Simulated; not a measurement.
The calculation used DFT PBE, scalar-relativistic, plane waves, PAW. All cells share a 420 eV cutoff and Γ-centred k meshes spaced about 0.3 Å⁻¹ or finer (0.25 for metals, 2π included). No spin polarisation in the final relaxations.

Temperature and zero-point effects are left out. All come from trial cells, and lower structures may exist.

Question: Which of these relaxed structures of Be3Te4 is the lowest in energy?
A.

Space group P-4m2 (No. 115). a = 3.881 Å, b = 3.881 Å, c = 11.734 Å, α = 90.00°, β = 90.00°, γ = 90.00°
| atom | site | symmetry | x | y | z |
| --- | --- | --- | --- | --- | --- |
| Be | 2f | 2mm. | 0.5000 | 0.5000 | 0.2488 |
| Be | 1a | -4m2 | 0.0000 | 0.0000 | 0.0000 |
| Te | 2g | 2mm. | 0.5000 | 0.0000 | 0.3694 |
| Te | 2g | 2mm. | 0.5000 | 0.0000 | 0.8773 |

B.

Space group P6_3/m (No. 176). a = 10.667 Å, b = 10.667 Å, c = 3.932 Å, α = 90.00°, β = 90.00°, γ = 120.00°
```
atom  site  symmetry       x       y       z
  Be    6h       m.. 0.4028  0.1791  0.7500
  Te    2c      -6.. 0.6667  0.3333  0.7500
  Te    6h       m.. 0.9662  0.3194  0.2500
```

C.

Space group I-42m (No. 121). a = 5.402 Å, b = 5.402 Å, c = 11.854 Å, α = 90.00°, β = 90.00°, γ = 90.00°
```
atom  site  symmetry       x       y       z
  Be    4d      -4.. 0.5000  0.0000  0.2500
  Be    2b      -42m  0.5000  0.5000  0.0000
  Te    8i       ..m  0.7555  0.2445  0.1259
```

Answer: A. It has space group P-4m2 (No. 115); the next, C, with space group I-42m (No. 121), lies 13 meV/atom higher. Counting Te atoms around Be (those within 1.25 times the shortest such distance or 1.15 times the sum of covalent radii), the lowest and the next both have Be 4.

For metals, differences of a few meV/atom aren't resolved. No dispersion correction is applied, so the spacing and binding between layers, chains or molecules are poorly described (P-4m2), and this can change margins and order among such cells. Spin–orbit coupling, which can matter for Te, is left out. With atoms moved at random, I-42m came back. The P-4m2 cell has imaginary phonons, to 91i cm⁻¹ on its k mesh, which in a cell without a gap can be an artefact. Without a clear test, and held by symmetry: P6_3/m. Some structure types and database cells were kept out of the candidates from the start, so a known form may be missing.

Run times: 6 of the runs behind this (PBE cell relaxation; inputs of 7 to 14 atoms) took 33 s to 6.5 min of wall time each (median 1.7 min), on one thread of AMD EPYC 7R43 (Zen 3). Launch command: `dft run input.yaml --threads 1 --pin off --max-ram 2560MiB --backend cpu --events-out ev --progress --plain --runs-dir out`. The hosts were shared with other jobs. The program was a development build.
